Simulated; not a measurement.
Level: a composed functional ({exchange: r2scan, correlation: pbesol}), no spin polarisation; 500 eV; 5×5×1 (shifted by 0.5, 0, 0 steps) mesh; cold occupations (width 0.0492 eV); the program, fixed geometry.

Computed maps in the lattice plane spanned by b (left to right, 4.17 Å, 13 points from zero) and c (bottom to top, 25.23 Å, 26 points from zero), 90° apart, at height 0.506 along a. The fields are smooth PAW ones with compensation charges, not the true ones near nuclei.

Valence density. Digits on a logarithmic scale: 0 up to 0.03 e/Å³, each further digit a factor of 1.6, 9 from 1.3 e/Å³ up:
```
0000011221100
0000000000000
0000000000000
0000000000000
0000000000000
0000000000000
0000000000000
0000000000000
0000000000000
0000000000000
0000000000000
0023456654320
2246899998642
1235678876532
3333333322223
5554321001234
5665432101234
5665544433334
3335678997653
3245799999754
3444455555433
5665432111234
7777643212346
4555555565544
3224589999964
2112467998653
```

ELF. Ten even steps from '0' (0.00) to '9' (0.78):
```
1012356666531
0000000000000
0000000000000
0000000000000
0000000000000
0000000000000
0000000000000
0000000000000
0000000000000
0000000000000
0003567764200
0169999999961
1487510015784
0148766667851
6642124431114
8886410000257
5554421000124
5544334553123
1125765446873
1158740003686
1222467777631
8888631000146
7666773100378
7777654444445
2113453102554
2124656556565
```

Question: The cell is MnBi₂Te₄. Which atoms lie within 0.2 Å of this plane, and where (fractions of b and c)?

Answer: Bi at (0.57, 0.03), Te at (0.51, 0.49), Te at (0.55, 0.24). The whole cell:
```
CELL_PARAMETERS angstrom
4.22301 0.00000 0.00000
2.04172 -3.63042 0.00000
0.00000 0.00000 25.22845
ATOMIC_POSITIONS crystal
Mn 0.86637 0.91392 0.17858
Bi 0.21079 0.28560 0.32268
Bi 0.55977 0.56574 0.03044
Te 0.86203 0.89601 0.39016
Te 0.48214 0.51348 0.49349
Te 0.25561 0.24536 0.11709
Te 0.50553 0.55023 0.24159
```

Origin: a slab in vacuum, so it need not be a known compound. Caveats: the exchange-correlation potential is rough where the density is thin; no spin polarisation, so a magnetic state may lie lower; the k mesh is coarse if the cell is a metal; atoms or cell far from equilibrium.

The run behind this (7 atoms in its input) took 5 min (wall time) on one thread (processor not recorded). The program was a development build.
